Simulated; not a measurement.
An input:

```yaml
crystal:
  lattice:
    - [2.1706019785, 1.2531976366, 3.8710904648]
    - [-2.1706019785, 1.2531976366, 3.8710904648]
    - [0.0, -2.5063952732, 3.8710904649]
  atoms:
    - { symbol: Sb, position: [0.2313018514, 0.2313018514, 0.2313018514] }
    - { symbol: Sb, position: [0.7686981486, 0.7686981486, 0.7686981486] }
hamiltonian:
  xc: r2scan0
  pseudopotentials:
    kind: paw
    paw:
      Sb: "pseudopotentials/Sb.paw"
basis:
  ecutwfc: 500
  fft_grid_basis: typed
kpoints:
  mp_grid: { grid: [5, 5, 5], shift: [0, 0, 0] }
magnetization:
  spin_polarized: false
scf:
  occupations: { method: fermi_dirac, width: 0.1 }
```

and its output:

```
Engine: dft, x86_64-unknown-linux-gnu
Pseudopotentials: kind: paw
Pseudopotential: Sb, paw, valence charge 15, recommended cutoff 500 eV (meta_gga) 
Functional definition: r2SCAN0
  parameter a = 0.25
  parameter k0 = 0.174
  parameter k1 = 0.065
  parameter a1 = 4.9479
  exchange = (1 - a)*r2scan_x(k0 = k0, k1 = k1, a1 = a1) + a*exact_x
  correlation = r2scan_c
Crystal: 2 atoms, lattice volume = 63.181 Å³
Basis set: ecut = 500 eV, 1593 PW (Γ), exchange–correlation on 144×144×144 points (64 copies of the dense FFT grid, shifted against one another)
Bands: 19, of which v1, the nominal top of the filled ones, is band 15 counted from 1 (14 counted from 0)
Symmetry: 12 space group operations
Space group: R-3m (ITA 166), of the structure as read, at distance tolerance 4.0e-5 Å
k-points: 19 of 125
Non-local potential: Sb, projectors of the file, l = 0: 2, l = 1: 2, l = 2: 2, l = 3: 2
PAW form: soft (Blöchl's): semilocal exchange-correlation on the pseudo side does not see the compensation charge
PAW frozen core: Sb, regenerated for the run's functional, and the local potential with it (the file was generated under x = pbe(κ = 0.804, μ = 0.2195149727645171), c = pbe(β = 0.06672455060314922))
PAW one-centre angular grid: Sb, 590 points (default); XC on 160 Gauss nodes
Initial density: superposition of atomic densities (neutral atoms: chi_scale 0, normalization atom), corrected by the library's trained network
Initial wavefunctions: pseudopotential atomic-orbital guess
Functional: x = r2scan, c = r2scan; τ floored in thin density (d = 2e-4 eV/Å³), warm-up for x = 0.75 r2scan + 0.25 exact, c = r2scan; τ floored in thin density (d = 2e-4 eV/Å³)
SCF iter   1: F=—  HF=-12998.276768 eV  |F-HF|=—  |Δ(HF+E_count)|=         —  Δρ=4.26e-3  dr2=4.50e-3  dr2_τ=1.52e-3  ethr=1.77e-3  ⟨swp⟩=8.3  Hψ=1480  notcnv=0
SCF iter   2: F=—  HF=-12998.287997 eV  |F-HF|=—  |Δ(HF+E_count)|=   1.12e-2  Δρ=2.21e-3  dr2=1.18e-3  dr2_τ=4.18e-5  ethr=1.50e-5  ⟨swp⟩=3.1  Hψ=980  notcnv=0  defer=1
SCF iter   3: F=—  HF=-12998.288924 eV  |F-HF|=—  |Δ(HF+E_count)|=   9.27e-4  Δρ=4.08e-4  dr2=1.32e-4  dr2_τ=1.28e-5  ethr=3.94e-6  ⟨swp⟩=3.1  Hψ=775  notcnv=0  defer=1
iter 4 solved again at ethr=6.39e-9 eV; its pass at ethr=4.41e-7 eV (dr2=1.92e-6 eV) is discarded
SCF iter   4: F=—  HF=-12998.288881 eV  |F-HF|=—  |Δ(HF+E_count)|=   4.31e-5  Δρ=4.90e-5  dr2=1.87e-6  dr2_τ=9.56e-8  ethr=6.39e-9  ⟨swp⟩=3.8  Hψ=1728  notcnv=0
SCF iter   5: F=—  HF=-12998.288881 eV  |F-HF|=—  |Δ(HF+E_count)|=   4.68e-7  Δρ=2.01e-5  dr2=1.88e-7  dr2_τ=3.19e-9  ethr=6.22e-9  ⟨swp⟩=3.0  Hψ=749  notcnv=0
SCF iter   6: F=—  HF=-12998.288882 eV  |F-HF|=—  |Δ(HF+E_count)|=   2.37e-7  Δρ=3.50e-6  dr2=4.79e-9  dr2_τ=2.02e-10  ethr=6.26e-10  ⟨swp⟩=3.2  Hψ=901  notcnv=0
SCF iter   7: F=-12998.288882 eV  HF=-12998.288882 eV  |F-HF|=1.84e-10  |Δ(HF+E_count)|=   1.08e-8  Δρ=8.88e-7  dr2=2.79e-10  dr2_τ=1.04e-11  ethr=1.60e-11  ⟨swp⟩=4.0  Hψ=960  notcnv=0
SCF 1 converged in 7 iterations: F = -12998.288882 eV  dr2 = 2.79e-10
Initial density: handed on by an earlier stage of this run
Initial wavefunctions: those handed on with the density
Functional: x = 0.75 r2scan + 0.25 exact, c = r2scan; τ floored in thin density (d = 2e-4 eV/Å³)
Frozen-core exchange: fock
iter 1 solved again at ethr=4.83e-6 eV; its pass at ethr=1.00e-1 eV (dr2=1.45e-3 eV) is discarded
SCF iter   1: F=—  HF=-12998.057160 eV  |F-HF|=—  |Δ(HF+E_count)|=         —  Δρ=2.14e-3  dr2=3.39e-3  dr2_τ=1.13e-4  ethr=4.83e-6  ⟨swp⟩=5.2  Hψ=2036  notcnv=0
SCF iter   2: F=—  HF=-12998.063322 eV  |F-HF|=—  |Δ(HF+E_count)|=   6.16e-3  Δρ=1.49e-3  dr2=1.02e-3  dr2_τ=9.10e-6  ethr=4.83e-6  ⟨swp⟩=3.5  Hψ=821  notcnv=0
SCF iter   3: F=—  HF=-12998.063926 eV  |F-HF|=—  |Δ(HF+E_count)|=   6.04e-4  Δρ=2.79e-4  dr2=3.87e-5  dr2_τ=1.45e-6  ethr=2.85e-6  ⟨swp⟩=3.1  Hψ=808  notcnv=0
SCF iter   4: F=-12998.063929 eV  HF=-12998.063930 eV  |F-HF|=1.78e-6  |Δ(HF+E_count)|=   4.05e-6  Δρ=9.54e-5  dr2=5.06e-6  dr2_τ=1.03e-7  ethr=1.13e-7  ⟨swp⟩=3.6  Hψ=1028  notcnv=0
SCF 2 stopped early in 4 iterations: F = -12998.063929 eV  dr2 = 5.06e-6
hybrid outer 1: dexx = +9.302e-3 eV, tail = 4.29e-5 eV
Frozen-core exchange: fock
SCF iter   1: F=—  HF=-12998.063761 eV  |F-HF|=—  |Δ(HF+E_count)|=         —  Δρ=4.64e-5  dr2=1.23e-6  dr2_τ=3.10e-8  ethr=7.16e-7  ⟨swp⟩=4.5  Hψ=855  notcnv=0
SCF iter   2: F=—  HF=-12998.063764 eV  |F-HF|=—  |Δ(HF+E_count)|=   2.21e-6  Δρ=3.50e-5  dr2=5.88e-7  dr2_τ=2.07e-8  ethr=3.13e-9  ⟨swp⟩=4.1  Hψ=1220  notcnv=0
SCF iter   3: F=—  HF=-12998.063764 eV  |F-HF|=—  |Δ(HF+E_count)|=   2.23e-7  Δρ=1.23e-5  dr2=1.32e-7  dr2_τ=8.98e-9  ethr=1.80e-9  ⟨swp⟩=3.1  Hψ=764  notcnv=0
SCF iter   4: F=-12998.063764 eV  HF=-12998.063764 eV  |F-HF|=2.36e-8  |Δ(HF+E_count)|=   5.26e-8  Δρ=6.67e-6  dr2=2.92e-8  dr2_τ=2.36e-9  ethr=4.11e-10  ⟨swp⟩=3.4  Hψ=843  notcnv=0  defer=1
SCF 3 converged in 4 iterations: F = -12998.063764 eV  dr2 = 2.92e-8
hybrid outer 2: dexx = +2.482e-6 eV, tail = 8.43e-8 eV, Δε = 1.67e-3 eV (about 1.17e-4 eV left of the loop's levels)
hybrid SCF converged: 2 outer / 8 inner (+7 warm-up), last move |dexx| = 2.48e-6 eV, tail = 8.43e-8 eV
Stability not checked: this state was not tested for a lower state beside it, because the functional holds exact exchange (a hybrid, or Hartree-Fock), whose exchange loop this test does not read (fock_operator; see scf.lower_state_search)
Free energy (F): -12998.063764 eV
Frozen-core exchange: fock
Harris-Foulkes:  -12998.063764 eV  (|F-HF|=2.36e-8)
Internal energy: -12998.061989 eV  (E = F + TS)
E sigma→0 (E₀):  -12998.062876 eV
Entropy (-TS):   -0.001775 eV (-0.888 meV/atom)
Fermi energy:    9.564409 eV
--- Per-component energies (eV) ---
  E_band       = -443.835682
  E_kinetic    = 411.383037
  E_local      = -3272.787569  (includes V_loc(G=0)·N_el)
  E_nonlocal   = 724.004314
  E_hartree    = 1481.899589
  E_xc         = -197.527849
  E_vxc        = -157.539298  (∫ρ·V_xc dr)
  E_exx        = -93.283838  (= α·E_x^exact, valence–valence)
  E_paw        = -9167.141996  (= ΣΔE_a)
  E_vpaw       = -935.660992  (= ΣTr[D̂ρ^β])
  E_aug_tail   = -0.000001  (compensation charges beyond the density's cutoff)
  E_vtau       = 9.528931  (kinetic-family band-sum trace: ∫τ·v_τ [+ j·A + Jᵃ·Aᵃ] dr)
  E_ewald      = -2885.408860
  E_core_change = 0.801184  (= ΣΔE_core)
  E_smearing   = -0.001775  (= −TS)
  E_closure    = -0.000000  (closes the sum)
  Σ components = -12998.063764   (vs F -12998.063764, Δ=0.00e0)
--- Band table (eV; the first three rows and the last of 19) ---
  k-point 0: bands = ["-23.6917", "-23.6917", "-23.6003", "-23.6003", "-23.5594", "-23.4778", "-23.4778", "-23.4622", "-23.4044", "-23.4044", "-5.4394", "3.4650", "6.4407", "6.8454", "6.8454", "11.8510", "12.6906", "12.6906"]
  k-point 1: bands = ["-23.6790", "-23.6697", "-23.5930", "-23.5863", "-23.5511", "-23.4886", "-23.4842", "-23.4748", "-23.4230", "-23.4187", "-4.9508", "1.6914", "6.4849", "6.7023", "7.4772", "11.4373", "11.7915", "11.8365"]
  k-point 2: bands = ["-23.6548", "-23.6164", "-23.5791", "-23.5527", "-23.5340", "-23.5204", "-23.5154", "-23.4894", "-23.4567", "-23.4469", "-3.5433", "-1.0448", "6.5320", "6.5384", "8.3259", "9.9949", "10.3539", "10.7039"]
  k-point 18: bands = ["-23.6553", "-23.6466", "-23.5833", "-23.5761", "-23.5427", "-23.4943", "-23.4888", "-23.4822", "-23.4512", "-23.4455", "-3.5532", "-0.8874", "4.3185", "6.3894", "7.6850", "11.3596", "11.7232", "14.1525"]
  guard bands above this table: 1 of the run's 19 bands, where the rule asks 2: the bands that hold charge and the lowest empty level above them stay in the table. The solve was not asked for them (output.publish_guard_bands: true or output.eigenvalues: true publishes all)
```

Run time: the run behind this (2 atoms in its input) took 11 s of wall time on 4 threads (processor not recorded). The program was a development build.
